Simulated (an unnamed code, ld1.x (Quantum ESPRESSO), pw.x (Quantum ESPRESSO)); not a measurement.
**Sc: does the TM potential hold in the solid?**

- Element: scandium
- Generator: ld1.x (Quantum ESPRESSO) 7.5
- Type: norm-conserving Troullier–Martins (Kleinman–Bylander form)
- Functional: PBEsol
- Relativity: scalar-relativistic
- Frozen core: [Ar]
- Valence charge: 3
- Reference configuration: 3d1 4s2 4p0
- Partial waves: 4s (bound): rc 3.05 bohr; 4p (bound, empty): rc 3.00 bohr; 3d (bound): rc 2.20 bohr; 4f channel at 0.1 Ry: rc 3.20 bohr
- Local potential: the f channel
- Core correction: Bessel-smoothed model core inside 2.10 bohr

Crystal test: diamond Sc in pw.x 7.5, no spin, 8³ k-points, Fermi–Dirac smearing 0.01 Ry, cutoffs 60/240 Ry. The reference is all-electron LAPW (unnamed code) with the same functional, mesh and smearing; V0 and B0 come from Birch–Murnaghan fits to the pressures at five volumes. Errors are pseudo minus all-electron; Δ is the rms difference of the E(V) curves that follow from these fits, minima aligned, over ±6 % about the mean V0. Mesh and smearing are coarse, so the numbers serve the comparison and aren't converged zero-temperature values; the lattice is a test structure that the element need not adopt.

| V (Å³/atom) | P all-electron (GPa) | P pseudo (GPa) |
| --- | --- | --- |
| 30.485 | 0.52 | 0.33 |
| 31.288 | 0.24 | 0.11 |
| 32.090 | -0.01 | -0.10 |
| 32.892 | -0.23 | -0.29 |
| 33.694 | -0.43 | -0.47 |

All-electron: a0 = 6.354 Å (V0 = 32.07 Å³/atom), B0 = 9.5 GPa.

Pseudopotential: mean pressure error (GPa): -0.10; a0 (Å): 6.330; a0 error (%): -0.37; B0 error (%): -13.7; Δ (meV/atom): 0.8. The largest radius (3.20 bohr) exceeds half the bond length (2.60 bohr), so the spheres overlap, which is one possible source of error among others. This is a poor potential for the solid. The logarithmic derivative shows an extra or strongly shifted pseudo pole above the reference energy (s near 0.37 Ry).

At the middle volume, how do free energy and pressure move when the wave cutoff is lowered (ecutrho kept at four times it)?

| cutoff (Ry) | shift of F (meV/atom) | shift of P (GPa) |
| --- | --- | --- |
| 27 | +1344.7 | -17.03 |
| 36 | +223.4 | -5.96 |
| 48 | +6.3 | -0.36 |

The run at the middle volume (29 k-points, 8 iterations) took about 20 s on one core of a shared host (Neoverse-V1, 32 threads, 247 GiB, load 12).
